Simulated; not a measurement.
# ZrGe: strong compression

The task here is to estimate one member of a computed series from the others.

Method: DFT PBE, with the methods named in each step.

## Starting point

It takes space group Fm-3m (No. 225, cubic). Conventional cell: a = 5.508 Å, b = 5.508 Å, c = 5.508 Å, α = 90.00°, β = 90.00°, γ = 90.00°. Zr (site symmetry m-3m) is surrounded by 6 Ge at 2.75 Å. Ge (site symmetry m-3m) is surrounded by 6 Zr at 2.75 Å.

As a file:

```cif
data_structure
_symmetry_space_group_name_H-M 'Fm-3m'
_symmetry_Int_Tables_number 225
_cell_length_a 5.5081
_cell_length_b 5.5081
_cell_length_c 5.5081
_cell_angle_alpha 90.000
_cell_angle_beta 90.000
_cell_angle_gamma 90.000
_cell_volume 167.12
loop_
_atom_site_label
_atom_site_type_symbol
_atom_site_symmetry_multiplicity
_atom_site_Wyckoff_symbol
_atom_site_fract_x
_atom_site_fract_y
_atom_site_fract_z
_atom_site_occupancy
Zr1 Zr 4 a 0.00000 0.00000 0.00000 1
Ge1 Ge 4 b 0.50000 0.00000 0.00000 1
```

The file gives the conventional cell by its symmetry; the runs use the cell typed in the input.

Whether this phase is the stable one at these pressures isn't tested.

Atoms are numbered in the order of the input: Zr1, Ge2.

Set-up of the first run:

Contents of input.yaml:

```yaml
crystal:
  lattice:
    - [0.0, 2.7540736677, 2.7540736677]
    - [2.7540736677, 0.0, 2.7540736677]
    - [2.7540736677, 2.7540736677, 0.0]
  atoms:
    - { symbol: Zr, position: [0.0, 0.0, 0.0] }
    - { symbol: Ge, position: [0.5, 0.5, 0.5] }
kpoints:
  mp_grid: { grid: [12, 12, 12] }
scf:
  occupations: { method: fermi_dirac, width: 0.05 }
hamiltonian:
  xc: pbe
  pseudopotentials: { kind: paw }
output:
  forces: true
  stress: true
relax:
  f_tol: 0.005
  max_steps: 40
  cell: {}
```

Command:

```sh
$ dft run input.yaml --threads 1 --pin off --max-ram 2048MiB --backend cpu --events-out ev --progress --plain --runs-dir out
```

Steps of the session up to this table: Cell relaxed at zero pressure, PAW; Volume scaled by 1, PAW; Volume scaled by 0.92, PAW; Volume scaled by 0.92, PAW (level accurate); Volume scaled by 0.84, PAW; Volume scaled by 0.76, PAW; Volume scaled by 0.68, PAW; Volume scaled by 0.6, PAW; Volume scaled by 0.52, PAW; Volume scaled by 0.52, PAW (level accurate); Volume scaled by 0.45, PAW; Volume scaled by 0.45, PAW (source dft).

One table of the session follows, with a row left open; its other results are not shown here.

| method | volume over the first | volume (Å³/atom) | pressure (GPa) |
| --- | --- | --- | --- |
| PAW | 1 | 20.556 | 0.00 |
| PAW | 0.92 | 18.912 | 10.87 |
| PAW | 0.84 | 17.267 | 27.28 |
| PAW | 0.76 | 15.623 | 52.49 |
| PAW | 0.68 | 13.978 | 92.15 |
| PAW | 0.6 | 12.334 | 156.44 |
| PAW | 0.52 | 10.689 | 265.56 |
| PAW | 0.45 | 9.250 | 432.05 |
| PAW (level accurate) | 0.92 | 18.912 | 10.92 |
| PAW (level accurate) | 0.52 | ? | ? |
| PAW (source dft) | 0.45 | 9.250 | 432.58 |

Q: Estimate the row for PAW (level accurate), 0.52 from the others.

**Answer.** volume (Å³/atom): 10.689; pressure (GPa): 265.75.

Caveats from the session: At pressures up to 433 GPa the PAW spheres may overlap and frozen cores may not hold, so those PAW values are rough without an all-electron check.

Timing: 12 timed runs behind this (inputs of 2 atoms) took 2.1 to 11 s of wall time each (median 2.4 s), on one thread of Arm Neoverse V2. The hosts were shared, so the times are rough. The program was a development build.
